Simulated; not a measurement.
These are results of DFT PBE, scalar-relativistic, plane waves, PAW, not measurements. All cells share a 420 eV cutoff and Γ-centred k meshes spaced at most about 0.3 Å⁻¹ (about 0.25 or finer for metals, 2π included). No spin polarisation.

Temperature and zero-point effects are left out.

Compare these two cells of Nb3C2, each relaxed at this level.

1.

Space group P-3m1 (No. 164). a = 3.166 Å, b = 3.166 Å, c = 7.557 Å, α = 90.00°, β = 90.00°, γ = 120.00°
| atom | site | symmetry | x | y | z |
| --- | --- | --- | --- | --- | --- |
| Nb | 1a | -3m. | 0.0000 | 0.0000 | 0.0000 |
| Nb | 2d | 3m. | 0.3333 | 0.6667 | 0.6724 |
| C | 2d | 3m. | 0.3333 | 0.6667 | 0.1766 |

2.

Space group Cmmm (No. 65). a = 4.432 Å, b = 13.226 Å, c = 4.478 Å, α = 90.00°, β = 90.00°, γ = 90.00°
```tsv
atom	site	symmetry	x	y	z
Nb	4j	m2m	0.5000	0.6626	0.5000
Nb	2c	mmm	0.5000	0.0000	0.5000
Nb	4i	m2m	0.0000	0.6687	0.0000
Nb	2a	mmm	0.0000	0.0000	0.0000
C	4i	m2m	0.5000	0.6669	0.0000
C	2b	mmm	0.5000	0.0000	0.0000
C	2d	mmm	0.0000	0.0000	0.5000
```

Question: Which form is favoured at zero pressure, and by what margin per atom?

Answer: Cell 1 is lower, by 83 meV/atom. Cell 1 has space group P-3m1 (No. 164), 13.1 Å³/atom and no gap on its mesh; cell 2 has space group Cmmm (No. 65), 13.1 Å³/atom and no gap. Counting C atoms around Nb (those within 1.25 times the shortest such distance or 1.15 times the sum of covalent radii, 1.27 where that leaves under three; a slash parts the counts of unlike sites), cell 1 has Nb 3/6 and cell 2 has Nb 3/4/6. In cell 1, around Nb on a site of symmetry -3m lie 6 C at 2.26 Å; Nb on a site of symmetry 3m is surrounded by 3 C at 2.15 Å; C has 6 Nb at 2.15–2.26 Å. In cell 2, Nb on a site of symmetry m2m has 3 C at 2.15–2.24 Å; around Nb on a site of symmetry mmm lie 4 C at 2.22–2.24 Å; C on a site of symmetry m2m is surrounded by 6 Nb at 2.17–2.24 Å; 4 more sites not described. Origin: cell 1, invented; cell 2, invented, then shaken at random and relaxed again.

Cells relaxed within their symmetry can be saddle points.
